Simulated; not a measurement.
# Quadrupolar parameters in RbLiSO₄

The cell is an entry of the Crystallography Open Database (COD), ions relaxed with PBE at fixed cell.

Space group P2_1/c (No. 14); a = 5.2880, b = 8.7310, c = 10.5220 Å, β = 120.08°.

```
site  Wyckoff  site symmetry       x       y       z
  Rb       4e              1  0.4961  0.5059  0.2269
  Li       4e              1  0.1696  0.3196  0.4097
   S       4e              1  0.8321  0.2085  0.0754
 O13       4e              1  0.8719  0.2511  0.9486
 O17       4e              1  0.5457  0.2709  0.0488
 O21       4e              1  0.8336  0.0390  0.0895
 O25       4e              1  0.0768  0.2749  0.2128
```

One atom of each set is listed.

The numbers come from a DFT calculation (r2SCAN, plane waves and PAW, scalar-relativistic, 500 eV cutoff, Γ-centred 5×3×3 k-points, Fermi–Dirac smearing 0.02 eV).

C_Q = eQV_zz/h, which is 24.18 MHz for Q = 1 b and V_zz = 10²¹ V/m²; η = (V_xx − V_yy)/V_zz. ν_Q = 3|C_Q|/[2I(2I − 1)].

⁸⁵Rb: I = 5/2, Q = 276.0 mb; 6Li: I = 1, Q = -0.8080 mb; ³³S: I = 3/2, Q = -69.40 mb; ¹⁷O: I = 5/2, Q = -25.58 mb. Quadrupole moments are those of Pyykkö's year-2017 table.

**Question.** What field gradients does the calculation give at each kind of site?

**Answer.** 

| site | atoms | first shell | C_Q (MHz) | η | ν_Q (MHz) |
| --- | --- | --- | --- | --- | --- |
| Rb | 4 | 10 O at 2.85–3.41 Å; also 2 O at 3.74–3.84 Å | -17.4 | 0.81 | 2.61 |
| Li | 4 | 4 O at 1.91–1.95 Å | -0.001 | 0.34 | 0.002 |
| S | 4 | 4 O at 1.49–1.50 Å | -0.336 | 0.35 | 0.168 |
| O13 | 4 | 1 S at 1.50 Å, 1 Li at 1.92 Å, angle 127°; also 2 Rb at 2.85–3.13 Å | -8.71 | 0.01 | 1.31 |
| O17 | 4 | 1 S at 1.50 Å, 1 Li at 1.95 Å, angle 123°; also 1 Rb at 2.88 Å | -8.65 | 0.02 | 1.30 |
| O21 | 4 | 1 S at 1.49 Å, 1 Li at 1.92 Å, angle 175°; also 3 Rb at 3.08–3.33 Å | -8.60 | 0.02 | 1.29 |
| O25 | 4 | 1 S at 1.49 Å, 1 Li at 1.91 Å, angle 139°; also 2 Rb at 2.95–3.10 Å | -8.67 | 0.04 | 1.30 |

At O13, O17, O21 and O25 V_zz points along the shorter of its two bonds, to S (within 2°) in each case.

The largest force is 0.7 eV/Å, so the atoms aren't at the calculated equilibrium and relaxing them would move these values. Without spin–orbit coupling (the program notes it for Rb) the gradients can shift by some per cent, and by up to a factor of two, as the program warns. With these PAW files V_zz is typically within 2 to 3 % of all-electron values, but misses above 10 % occur on Li.

Time and hardware: the run behind this (28 atoms in its input) took 2.9 min of wall time on one thread of Arm Neoverse V2, with a peak memory of 1.8 GiB. The command was `dft run input.yaml --threads 1 --pin off --max-ram 3072MiB --backend cpu --events-out ev --progress --plain --runs-dir out`. The host was shared, so the time is rough. The program was a development build.
